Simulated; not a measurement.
Two states of NaFeF$_{2}$

```
CELL_PARAMETERS angstrom
3.02077 0.00000 0.00000
-1.48610 2.73866 0.00000
0.00000 0.00000 13.80549
ATOMIC_POSITIONS crystal
Na 0.98003 0.06100 0.06367
Fe 0.28749 0.59334 0.26861
F 0.92752 0.89644 0.33451
F 0.60065 0.26582 0.19649
```

Single point with PBE, with U_eff = 3.43 eV on Fe d (all-electron-ortho-atomic projectors). Cutoff 420 eV, PAW datasets, 7×7×1 (shifted by 0, 0.5, 0 steps) k mesh, fermi-dirac filling (width 0.1 eV).

State A: no moments (no spin polarisation). State B: Fe2 up (collinear spin).

Problem. Which state is lower, and how do they differ?

Solution. State B is lower by 351.8 meV an atom at zero smearing; in free energy at this smearing B lies -351.0 meV an atom from A.

```csv
state,free energy (meV/atom),largest moment in a small sphere (μB),net moment (μB/cell),gap on mesh (eV),pressure (GPa),largest force (eV/Å)
A,351.0,0.00,0.00,metal,3.5,0.97
B,0.0,3.17,3.76,metal,9.3,1.74
```

Origin: a slab in vacuum, so it need not be a known compound. Caveats: the exchange-correlation potential is rough where the density is thin; another magnetic order, which this cell may not hold, can open a gap; the k mesh is coarse if the cell is a metal; atoms or cell far from equilibrium; stress is the mean over slab and vacuum; odd electron count without spin polarisation, so a magnetic state may lie lower.

Of two timed runs behind this (inputs of 4 atoms), the shorter needed 48 s of wall time and the longer 74 s, on one thread (processor not recorded). The program was a development build.
